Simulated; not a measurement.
LaSc5O9 on the sites of the B-type structure (relaxed group Cm) at its r2SCAN geometry, run in a plane-wave code at 2 levels of theory. Non-magnetic throughout. Whether this structure exists isn't addressed.

The PBE+SOC input:
```yaml
crystal:
  lattice:
    - [6.865376821, -1.6324562252, 0.1475679611]
    - [6.865376821, 1.6324562252, 0.1475679611]
    - [-1.3168736733, 0.0, 8.0492097203]
  atoms:
    - { symbol: Sc, position: [0.3656327161, 0.3656327161, 0.5070158917] }
    - { symbol: Sc, position: [0.6466579755, 0.6466579755, 0.4907799837] }
    - { symbol: Sc, position: [0.9699416665, 0.9699416665, 0.1812572764] }
    - { symbol: Sc, position: [0.313950132, 0.313950132, 0.8696428335] }
    - { symbol: Sc, position: [0.7075570369, 0.7075570369, 0.1529750904] }
    - { symbol: La, position: [0.0467310616, 0.0467310616, 0.8047478157] }
    - { symbol: O, position: [0.8696694917, 0.8696694917, 0.7105932498] }
    - { symbol: O, position: [0.1901711551, 0.1901711551, 1.0012907855] }
    - { symbol: O, position: [0.1985540367, 0.1985540367, 0.6493679607] }
    - { symbol: O, position: [0.5203046576, 0.5203046576, 0.6010010085] }
    - { symbol: O, position: [0.4327902711, 0.4327902711, 0.3036607425] }
    - { symbol: O, position: [0.5020546403, 0.5020546403, 0.0050181038] }
    - { symbol: O, position: [0.8328211161, 0.8328211161, 0.0292759888] }
    - { symbol: O, position: [0.7826857001, 0.7826857001, 0.3916353815] }
    - { symbol: O, position: [0.1204783529, 0.1204783529, 0.3017378874] }
kpoints:
  mp_grid: { grid: [8, 8, 4] }
  band_path:
    path:
      - [0.0, 0.0, 0.0]
      - [-0.2644117487, 0.2644117487, 0.0]
      - [0.2644117487, 0.7355882513, 0.0]
      - [0.5, 0.5, 0.0]
      - [0.5, 0.5, -0.5]
      - [0.2610091876, 0.7389908124, -0.5]
      - [-0.2610091876, 0.2610091876, -0.5]
      - [0.0, 0.0, -0.5]
      - [0.0, 0.5, -0.5]
      - [0.276042, -0.333333, 0.46875]
    npoints: 1
hamiltonian:
  xc: pbe
scf:
  occupations: { method: fixed }
  n_extra_bands: 14
magnetization:
  noncollinear: true
  spin_orbit: true
output:
  forces: true
  stress: true
  eigenvalues: true
```

Main results, then, where recorded, the levels near the gap in eV from the Fermi energy (columns number the bands from 0), one row a point of the path (Γ, C, C₂, Y₂, M₂, D, D₂, A, L₂, (0.276, -1/3, 0.469)):
```
Crystal: 15 atoms, lattice volume = 181.056 Å³
Symmetry: 2 space group operations + 2 with time reversal
Magnetic group: BNS 8.33 (UNI 40)
```
```
Basis set: ecut = 420 eV, 3545 PW (Γ), FFT grids on a1−a2, a2, a3
k-points: 78 of 256 (time reversal used)
SCF 1 converged in 11 iterations: F = -22070.055053 eV  dr2 = 7.10e-8
Free energy (F): -22070.055053 eV
Fermi energy:    9.614809 eV
--- Forces (eV/Å), atoms counted from 1 ---
  atom   1  Sc    -0.02560      0.00000      0.04811
  atom   2  Sc    -0.01718      0.00000      0.01781
  atom   3  Sc      0.03797      0.00000      0.03408
  atom   4  Sc    -0.00462      0.00000    -0.04038
  atom   5  Sc    -0.02019      0.00000      0.00951
  atom   6  La    -0.03095      0.00000      0.00123
  atom   7  O       0.03881      0.00000      0.00409
  atom   8  O     -0.05054      0.00000    -0.05274
  atom   9  O     -0.02635      0.00000      0.04648
  atom  10  O     -0.00826      0.00000      0.04236
  atom  11  O       0.00203      0.00000    -0.00378
  atom  12  O       0.05968      0.00000    -0.08202
  atom  13  O     -0.00125      0.00000      0.01133
  atom  14  O       0.04828      0.00000    -0.02763
  atom  15  O     -0.00192      0.00000    -0.00833
--- Stress (GPa, compression-positive) ---
        2.912212       0.000000      -0.094106
        0.000000       3.072782       0.000000
       -0.094106       0.000000       2.864035
  P = ⅓ Tr σ = 2.9497 GPa (29.497 kbar)
```

The PBE+SOC gap is indirect, 3.27 eV (k = (0.276, -1/3, 0.469) to Y₂), below the direct gap of 3.50 eV at Y₂.

HSE06. Against the first input these blocks differ (the band path and keys that only write files left aside):
```yaml
kpoints:
  mp_grid: { grid: [4, 4, 2] }
hamiltonian:
  xc: hse06
scf:
  occupations: { method: fixed }
  n_extra_bands: 7
```
(magnetization left out)

```
Basis set: ecut = 420 eV, 3545 PW (Γ), FFT grids on a1−a2, a2, a3
k-points: 14 of 32 (time reversal used)
SCF 1 stopped early in 4 iterations: F = -22064.465678 eV  dr2 = 3.01e-4
Exchange kernel: α = 0.2500, screened, ω = 0.2079 Å⁻¹, Wigner–Seitz truncation, v(0) = 1028.2734 eV·Å³, q-mesh 4×4×2
SCF 2 stopped early in 8 iterations: F = -22069.504782 eV  dr2 = 5.55e-6
hybrid outer 1: dexx = +1.420e-1 eV, tail = 2.60e-4 eV
SCF 3 converged in 7 iterations: F = -22069.503810 eV  dr2 = 1.51e-9
hybrid outer 2: dexx = +1.155e-5 eV, tail = 9.15e-8 eV, Δε = 5.35e-3 eV, ΔF = 7.75e-3 eV/Å
SCF 4 converged in 2 iterations: F = -22069.503811 eV  dr2 = 1.14e-9
hybrid outer 3: dexx = +7.280e-9 eV, tail = 2.47e-9 eV, Δε = 8.78e-5 eV, ΔF = 1.11e-4 eV/Å
Free energy (F): -22069.503811 eV
Fermi energy:    8.625626 eV
--- Forces (eV/Å), atoms counted from 1 ---
  atom   1  Sc      0.05974      0.00000    -0.11123
  atom   2  Sc      0.02723      0.00000      0.06431
  atom   3  Sc    -0.07801      0.00000      0.01130
  atom   4  Sc    -0.03379      0.00000      0.08670
  atom   5  Sc      0.09996      0.00000    -0.06122
  atom   6  La    -0.03585      0.00000    -0.05340
  atom   7  O       0.04431      0.00000      0.02950
  atom   8  O     -0.03329      0.00000      0.00288
  atom   9  O     -0.06787      0.00000    -0.01433
  atom  10  O       0.04394      0.00000      0.16323
  atom  11  O       0.01723      0.00000    -0.00384
  atom  12  O       0.05764      0.00000    -0.09158
  atom  13  O     -0.03121      0.00000    -0.05883
  atom  14  O     -0.06628      0.00000      0.02683
  atom  15  O     -0.00380      0.00000      0.00965
--- Stress (GPa, compression-positive) ---
       -0.821990       0.000000       0.048235
        0.000000      -0.853098       0.000000
        0.048235       0.000000      -1.165137
  P = ⅓ Tr σ = -0.9467 GPa (-9.467 kbar)
```
```tsv
band_57	band_58	band_59	band_60	band_61	band_62
-0.391	-0.214	-0.129	5.115	5.383	5.620
-0.770	-0.462	-0.041	5.562	6.024	6.074
-0.770	-0.462	-0.041	5.562	6.024	6.074
-0.639	-0.424	-0.195	4.816	5.391	5.985
-0.576	-0.459	-0.148	5.140	5.323	5.699
-0.597	-0.436	0.006	5.549	6.005	6.118
-0.597	-0.436	0.006	5.549	6.005	6.118
-0.485	-0.232	-0.102	5.159	5.422	5.701
-0.637	-0.428	0.000	5.530	5.981	6.208
-0.612	-0.409	0.028	5.575	5.806	6.077
```

The HSE06 gap is indirect, 4.79 eV (k = (0.276, -1/3, 0.469) to Y₂), below the direct gap of 5.01 eV at Y₂. With the atoms held, the mean pressure is -0.9 GPa (compression positive). (The program warns that its thresholds are loose for a hybrid's stress.)

The hybrids run on coarser meshes, which limits their stresses and small splittings of levels.

Totals of different functionals, or with and without spin-orbit coupling, can't be compared.

Only the levels marked +SOC include spin-orbit coupling.

Time and hardware: 5 timed runs behind this (inputs of 15 atoms) took 21 s to 2.3 min of wall time each (median 76 s), on one NVIDIA H100 GPU, with 2 threads of AMD EPYC 7R13 (Zen 3). Of these: PBE band structure, 21 s; r2SCAN relaxation, 76 s; HSE06 single point, 1.8 min; PBE relaxation, 2.3 min. The times give a sense of scale, and aren't a controlled comparison. The hosts were shared, and the program was a development build.
